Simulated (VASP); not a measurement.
## TiTe: density of states with PBE

Crystal: TiTe.

```
Ti Te
1.0
     0.00000    3.31060    3.31060
     3.31060    0.00000    3.31060
     3.31060    3.31060    0.00000
Ti Te
1 1
Direct
  0.00000 0.00000 0.00000
  0.25000 0.25000 0.25000
```

The cell comes from a database or a generator and needn't be the stable form of this composition.

```json
{
 "Program": "VASP 6.6.1",
 "Task": "density of states",
 "Functional": "PBE",
 "Potentials or basis": "VASP PAW PBE potentials, release 64 (Ti_sv, Te)",
 "Cutoff": "520 eV",
 "k mesh": "7 × 7 × 7",
 "Occupations": "gaussian, width 0.02 eV",
 "Spin": "no spin polarisation",
 "k mesh for the DOS": "11 × 11 × 11",
 "Occupations for the DOS": "tetrahedron",
 "Further INCAR settings": "ALGO = Fast; EDIFF = 1e-06"
}
```

* Valence electrons inside the program's atomic spheres: Ti 10.07; Te 3.43

Levels at points of the mesh, in eV from the Fermi level:
| k point | band 6 | band 7 | band 8 | band 9 | band 10 | band 11 | band 12 | band 13 |
| --- | --- | --- | --- | --- | --- | --- | --- | --- |
| (0.00, 0.00, 0.00) | -2.96 | -2.96 | -2.96 | 0.08 | 0.08 | 0.92 | 2.21 | 2.21 |

States per cell in windows of 1 eV (zero at the Fermi level; states under -8 eV left out):
```
from (eV)  total  Ti1_d  Te2_p  Ti1_s  Ti1_p  Te2_d  Te2_s
     -8.0   0.00   0.00   0.00   0.00   0.00   0.00   0.00
     -7.0   0.00   0.00   0.00   0.00   0.00   0.00   0.00
     -6.0   0.00   0.00   0.00   0.00   0.00   0.00   0.00
     -5.0   1.65   0.05   0.49   0.10   0.02   0.00   0.01
     -4.0   2.14   0.21   0.74   0.03   0.04   0.00   0.01
     -3.0   2.26   0.33   0.84   0.00   0.04   0.00   0.00
     -2.0   0.00   0.00   0.00   0.00   0.00   0.00   0.00
     -1.0   2.13   1.41   0.01   0.00   0.01   0.03   0.00
      0.0   5.67   4.19   0.08   0.03   0.03   0.05   0.01
      1.0   2.29   1.50   0.17   0.02   0.04   0.01   0.02
      2.0   0.04   0.03   0.01   0.00   0.00   0.00   0.00
      3.0   0.00   0.00   0.00   0.00   0.00   0.00   0.00
      4.0   0.00   0.00   0.00   0.00   0.00   0.00   0.00
```

Run time: 3.3 min on 1 thread of Intel(R) Xeon(R) Platinum 8375C CPU @ 2.90GHz (Ice Lake), with other jobs on the host, peak memory 0.22 GiB.

 The run has no spin-orbit coupling, so splittings on Te are missing.
